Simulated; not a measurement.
# HfGe (P1): convergence with wavefunction cutoff

Aim: find how far wavefunction cutoff must go before the results for HfGe settle, at PBE. This setting moves, with any that are tied to it; all else stays.

Program: an electronic-structure code. These are calculated values, not measurements. Logs are shortened: lines on timing, memory, paths and dates and some standing lists are left out, and cuts for length are marked.

## (1) The cell of the first run

The typed cell holds 2 atoms: a = 3.220 Å, b = 3.220 Å, c = 4.108 Å, α = 90.00°, β = 90.00°, γ = 90.00°.

The cell was built by a generator and needn't be a form met in nature.

The cell isn't the ideal one: atoms moved at random, drawn with an rms of 0.05 Å.

## (2) With wavefunction cutoff 200 eV

The input, input.yaml:

```yaml
crystal:
  lattice:
    - [3.219666, 0.0, 0.0]
    - [0.0, 3.219666, 0.0]
    - [0.0, 0.0, 4.1084277]
  atoms:
    - { symbol: Hf, position: [0.502333, 0.506283, 0.015564] }
    - { symbol: Ge, position: [0.011324, 0.011575, 0.006272] }
hamiltonian:
  xc: pbe
  pseudopotentials: { kind: paw }
kpoints:
  mp_grid: { grid: [6, 6, 5] }
scf:
  occupations: { method: gaussian, width: 0.1 }
output:
  forces: true
  stress: true
  eigenvalues: true
basis:
  ecutwfc: "200 eV"
```

Potentials or basis: built-in PAW.

Started as:

```console
> dft run input.yaml --threads 2 --pin off --max-ram 5632MiB --backend cpu --events-out ev --progress --plain --runs-dir out
```

It took 2.2 s on 2 threads of Arm Neoverse V1, shared host; peak memory 0.32 GiB.

What came out:

```yaml
Free_energy: -19998.3428 eV
Pressure: 59.0 GPa
Largest_force: 1.151 eV/Å
Band_gap_on_the_k_mesh: none (metal or under the smearing width)
```

## (3) With wavefunction cutoff 250 eV

Edit input.yaml of step 2 so:

```diff
@@ -20,2 +20,2 @@
 basis:
-  ecutwfc: "200 eV"
+  ecutwfc: "250 eV"
```

Potentials or basis: built-in PAW.

Started as:

```console
> dft run input.yaml --threads 2 --pin off --max-ram 5632MiB --backend cpu --events-out ev --progress --plain --runs-dir out
```

Run time: 2.9 s. Hardware: 2 threads of Arm Neoverse V1, shared host; peak memory 0.34 GiB.

What came out:

* Free energy: -20010.2074 eV
* Pressure: 60.2 GPa
* Largest force: 1.544 eV/Å
* Band gap on the k mesh: none (metal or under the smearing width)

## (4) With wavefunction cutoff 300 eV

Edit input.yaml of step 3 so:

```diff
@@ -20,2 +20,2 @@
 basis:
-  ecutwfc: "250 eV"
+  ecutwfc: "300 eV"
```

Started as:

```console
> dft run input.yaml --threads 2 --pin off --max-ram 5632MiB --backend cpu --events-out ev --progress --plain --runs-dir out
```

It took 3 s on 2 threads of Arm Neoverse V1, shared host; peak memory 0.35 GiB.

Results:

```yaml
Free_energy: -20012.1111 eV
Pressure: 60.5 GPa
Largest_force: 1.423 eV/Å
Band_gap_on_the_k_mesh: none (metal or under the smearing width)
```

## (5) With wavefunction cutoff 350 eV

Edit input.yaml of step 4 so:

```diff
@@ -20,2 +20,2 @@
 basis:
-  ecutwfc: "300 eV"
+  ecutwfc: "350 eV"
```

Started as:

```console
> dft run input.yaml --threads 2 --pin off --max-ram 5632MiB --backend cpu --events-out ev --progress --plain --runs-dir out
```

Wall time 3.6 s (2 threads of Arm Neoverse V1, shared host); peak memory 0.37 GiB.

What came out:

* Free energy: -20012.3163 eV
* Pressure: 60.6 GPa
* Largest force: 1.419 eV/Å
* Band gap on the k mesh: none (metal or under the smearing width)

## (6) With wavefunction cutoff 400 eV

Edit input.yaml of step 5 so:

```diff
@@ -20,2 +20,2 @@
 basis:
-  ecutwfc: "350 eV"
+  ecutwfc: "400 eV"
```

Potentials or basis: built-in PAW.

Started as:

```console
> dft run input.yaml --threads 2 --pin off --max-ram 5632MiB --backend cpu --events-out ev --progress --plain --runs-dir out
```

It took 4.5 s on 2 threads of Arm Neoverse V1, shared host; peak memory 0.39 GiB.

Results (log left out):

| Item | Value |
| --- | --- |
| Free energy | -20012.3309 eV |
| Pressure | 60.6 GPa |
| Largest force | 1.416 eV/Å |
| Band gap on the k mesh | none (metal or under the smearing width) |

## (7) With wavefunction cutoff 450 eV

Edit input.yaml of step 6 so:

```diff
@@ -20,2 +20,2 @@
 basis:
-  ecutwfc: "400 eV"
+  ecutwfc: "450 eV"
```

Started as:

```console
> dft run input.yaml --threads 2 --pin off --max-ram 5632MiB --backend cpu --events-out ev --progress --plain --runs-dir out
```

Wall time 5.2 s (2 threads of Arm Neoverse V1, shared host); peak memory 0.4 GiB.

The run converged. Its results:

| Quantity | Value |
| --- | --- |
| Free energy | -20012.3337 eV |
| Pressure | 60.6 GPa |
| Largest force | 1.416 eV/Å |
| Band gap on the k mesh | none (metal or under the smearing width) |

## (8) With wavefunction cutoff 500 eV

Edit input.yaml of step 7 so:

```diff
@@ -20,2 +20,2 @@
 basis:
-  ecutwfc: "450 eV"
+  ecutwfc: "500 eV"
```

Started as:

```console
> dft run input.yaml --threads 2 --pin off --max-ram 5632MiB --backend cpu --events-out ev --progress --plain --runs-dir out
```

Run time: 5.8 s. Hardware: 2 threads of Arm Neoverse V1, shared host; peak memory 0.41 GiB.

The run converged. Its results:

* Free energy: -20012.3350 eV
* Pressure: 60.6 GPa
* Largest force: 1.416 eV/Å
* Band gap on the k mesh: none (metal or under the smearing width)

## (9) With wavefunction cutoff 600 eV

Edit input.yaml of step 8 so:

```diff
@@ -20,2 +20,2 @@
 basis:
-  ecutwfc: "500 eV"
+  ecutwfc: "600 eV"
```

Potentials or basis: built-in PAW.

Started as:

```console
> dft run input.yaml --threads 2 --pin off --max-ram 5632MiB --backend cpu --events-out ev --progress --plain --runs-dir out
```

Run time: 8 s. Hardware: 2 threads of Arm Neoverse V1, shared host; peak memory 0.45 GiB.

The run converged. Its results:

```yaml
Free_energy: -20012.3355 eV
Pressure: 60.6 GPa
Largest_force: 1.416 eV/Å
Band_gap_on_the_k_mesh: none (metal or under the smearing width)
```

## (10) With wavefunction cutoff 800 eV

Edit input.yaml of step 9 so:

```diff
@@ -20,2 +20,2 @@
 basis:
-  ecutwfc: "600 eV"
+  ecutwfc: "800 eV"
```

Potentials or basis: built-in PAW.

Started as:

```console
> dft run input.yaml --threads 2 --pin off --max-ram 5632MiB --backend cpu --events-out ev --progress --plain --runs-dir out
```

Log:

```text
Warning: RAYON_NUM_THREADS=2 ignored (pool sized by the plan → 2); use --threads N
Engine: dft, aarch64-unknown-linux-gnu
Pseudopotentials: kind: paw
Pseudopotential: Hf, paw, valence charge 26, recommended cutoff 420 eV (normal), Hf.paw
Pseudopotential: Ge, paw, valence charge 14, recommended cutoff 420 eV (normal), Ge.paw
Functional definition: PBE
  parameter kappa = 0.804
  parameter beta = 0.06672455060314922
  exchange = pbe_x(kappa = kappa, mu = beta*pi^2/3)
  correlation = pbe_c(beta = beta)
Crystal: 2 atoms, lattice volume = 42.589 Å³
Basis set: ecut = 800 eV, 2195 PW (Γ), exchange–correlation on 60×60×80 points (8 copies of the dense FFT grid, shifted against one another)
Bands: 24, of which v1, the nominal top of the filled ones, is band 20 counted from 1 (19 counted from 0)
Symmetry: 1 space group operations
Space group: P1 (ITA 1), of the structure as read, at distance tolerance 3.5e-5 Å
k-points: 92 of 180 (time reversal used)
Non-local potential: Hf, projectors of the file, l = 0: 3, l = 1: 2, l = 2: 2, l = 3: 3
Non-local potential: Ge, projectors of the file, l = 0: 2, l = 1: 2, l = 2: 3, l = 3: 1
PAW form: soft (Blöchl's): semilocal exchange-correlation on the pseudo side does not see the compensation charge
PAW one-centre angular grid: Hf, 590 points (default); XC on 64 Gauss nodes
PAW one-centre angular grid: Ge, 590 points (default); XC on 64 Gauss nodes
Initial density: superposition of atomic densities (neutral atoms: chi_scale 0, normalization atom), corrected by the library's trained network
Initial wavefunctions: pseudopotential atomic-orbital guess
Functional: x = pbe(κ = 0.804, μ = 0.2195149727645171), c = pbe(β = 0.06672455060314922)
SCF iter   1: F=—  HF=-20012.359790 eV  |F-HF|=—  |Δ(HF+E_count)|=         —  Δρ=8.67e-3  dr2=5.76e-2  ethr=1.77e-3  ⟨swp⟩=5.0  Hψ=8302  notcnv=0
preconditioner: auto → LDOS  [metal: Δε(μ)=0.042 eV  Ē_g=19.297 eV  σ=0.100 eV  W_gap=0.23  n_scr=14 (ndim 8)  ℏωp=35.1 eV  f_vac=0.159  D(μ)=0.83/eV (n_scr^D=2)  β→1.0]
SCF iter   2: F=—  HF=-20012.337463 eV  |F-HF|=—  |Δ(HF+E_count)|=   2.23e-2  Δρ=3.56e-3  dr2=4.96e-3  ethr=1.44e-4  ⟨swp⟩=2.0  Hψ=5124  notcnv=0  defer=7
SCF iter   3: F=—  HF=-20012.337315 eV  |F-HF|=—  |Δ(HF+E_count)|=   1.48e-4  Δρ=1.81e-3  dr2=1.47e-3  ethr=1.24e-5  ⟨swp⟩=2.0  Hψ=4369  notcnv=0  defer=7
SCF iter   4: F=—  HF=-20012.336045 eV  |F-HF|=—  |Δ(HF+E_count)|=   1.27e-3  Δρ=4.99e-4  dr2=1.32e-4  ethr=3.68e-6  ⟨swp⟩=2.0  Hψ=4042  notcnv=0  defer=7
SCF iter   5: F=—  HF=-20012.336022 eV  |F-HF|=—  |Δ(HF+E_count)|=   2.32e-5  Δρ=2.19e-4  dr2=1.82e-5  ethr=3.30e-7  ⟨swp⟩=2.0  Hψ=3674  notcnv=0  defer=7
SCF iter   6: F=—  HF=-20012.335994 eV  |F-HF|=—  |Δ(HF+E_count)|=   2.75e-5  Δρ=5.18e-5  dr2=8.44e-7  ethr=4.56e-8  ⟨swp⟩=2.0  Hψ=4052  notcnv=0  defer=7
SCF iter   7: F=-20012.335995 eV  HF=-20012.335995 eV  |F-HF|=1.24e-8  |Δ(HF+E_count)|=   1.03e-6  Δρ=1.34e-5  dr2=8.48e-8  ethr=2.50e-10  ⟨swp⟩=6.5  Hψ=11502  notcnv=0
SCF 1 converged in 7 iterations: F = -20012.335995 eV  dr2 = 8.48e-8
SCF converged after 7 iterations
Free energy (F): -20012.335995 eV
Harris-Foulkes:  -20012.335995 eV  (|F-HF|=1.24e-8)
Internal energy: -20012.332831 eV  (E = F + TS)
E sigma→0 (E₀):  -20012.334413 eV
Entropy (-TS):   -0.003164 eV (-1.582 meV/atom)
Fermi energy:    14.433619 eV
--- Per-component energies (eV) ---
  E_band       = -152.994443
  E_kinetic    = 557.860683
  E_local      = -9270.447301  (includes V_loc(G=0)·N_el)
  E_nonlocal   = -822.836260
  E_hartree    = 4309.604151
  E_xc         = -383.645741
  E_vxc        = -341.278032  (∫ρ·V_xc dr)
  E_paw        = -8949.562067  (= ΣΔE_a)
  E_vpaw       = 1104.496278  (= ΣTr[D̂ρ^β])
  E_aug_tail   = 0.000017  (compensation charges beyond the density's cutoff)
  E_ewald      = -5453.306315
  E_smearing   = -0.003164  (= −TS)
  E_closure    = -0.000000  (closes the sum)
  Σ components = -20012.335995   (vs F -20012.335995, Δ=0.00e0)
--- Forces (eV/Å), atoms counted from 1 ---
  atom   1  Hf     1.17385745     0.69233125     0.38088059
  atom   2  Ge    -1.17373514    -0.69228255    -0.38107717
  max |Σ_I F_I| component: 1.97e-4 eV/Å
--- Stress (GPa, compression-positive) ---
       91.822730       0.275634       0.165772
        0.275634      91.971482       0.097749
        0.165773       0.097750      -1.996429
  P = ⅓ Tr σ = 60.5993 GPa (605.993 kbar)
--- Band table (eV; the first three rows and the last of 92) ---
  k-point 0: bands = ["-46.9435", "-15.9898", "-15.6567", "-15.6512", "-9.5043", "-9.4019", "-9.3139", "-9.2726", "-9.2708", "3.0280", "3.0772", "3.0783", "3.1554", "3.1632", "3.2551", "3.2573", "3.4310", "12.6924", "12.8656", "14.3408", "17.7096", "17.7409", "17.7714", "18.5188"]
  k-point 1: bands = ["-46.9433", "-15.9991", "-15.6562", "-15.6506", "-9.5043", "-9.4018", "-9.3128", "-9.2729", "-9.2711", "3.0268", "3.0779", "3.0789", "3.1550", "3.1631", "3.2562", "3.2574", "3.5529", "12.0064", "12.7308", "15.3014", "17.4986", "17.5057", "17.7619", "18.6783"]
  k-point 2: bands = ["-46.9431", "-16.0141", "-15.6553", "-15.6497", "-9.5042", "-9.4017", "-9.3110", "-9.2734", "-9.2716", "3.0250", "3.0790", "3.0799", "3.1543", "3.1629", "3.2570", "3.2576", "3.7676", "11.1028", "12.7945", "16.7354", "17.2197", "17.2229", "17.7755", "18.8477"]
  k-point 91: bands = ["-46.9033", "-16.0738", "-16.0688", "-15.9221", "-9.4545", "-9.2962", "-9.2944", "-9.2939", "-9.2707", "3.0581", "3.0586", "3.0625", "3.1290", "3.1930", "3.2717", "3.2718", "5.6695", "13.8045", "13.8157", "14.5434", "14.5471", "15.1749", "17.6633", "20.6152"]
```

Wall time 11 s (2 threads of Arm Neoverse V1, shared host); peak memory 0.46 GiB.

What came out:

| Item | Value |
| --- | --- |
| Free energy | -20012.3360 eV |
| Pressure | 60.6 GPa |
| Largest force | 1.415 eV/Å |
| Band gap on the k mesh | none (metal or under the smearing width) |

## (11) Summary

| wavefunction cutoff | energy less the tightest run, at zero smearing (meV/atom) | pressure (GPa) | largest force (eV/Å) | SCF cycles | CPU time (s) | peak memory (GiB) |
| --- | --- | --- | --- | --- | --- | --- |
| 200 eV | 6996.86 | 59.04 | 1.151 | 8 | 4.3 | 0.32 |
| 250 eV | 1064.38 | 60.18 | 1.544 | 8 | 5.6 | 0.34 |
| 300 eV | 112.45 | 60.48 | 1.423 | 7 | 5.8 | 0.35 |
| 350 eV | 9.87 | 60.63 | 1.419 | 7 | 7 | 0.37 |
| 400 eV | 2.57 | 60.62 | 1.416 | 7 | 8.8 | 0.39 |
| 450 eV | 1.13 | 60.62 | 1.416 | 7 | 10 | 0.4 |
| 500 eV | 0.51 | 60.61 | 1.416 | 7 | 11 | 0.41 |
| 600 eV | 0.25 | 60.61 | 1.416 | 7 | 16 | 0.45 |
| 800 eV | 0.00 | 60.60 | 1.415 | 7 | 21 | 0.46 |

Against the tightest run, the energy stays within 1 meV/atom from 500 eV on; the pressure stays within 0.1 GPa from 350 eV on; the largest force stays within 0.005 eV/Å from 350 eV on. The tightest run that finished is the yardstick and may itself not be fully converged.
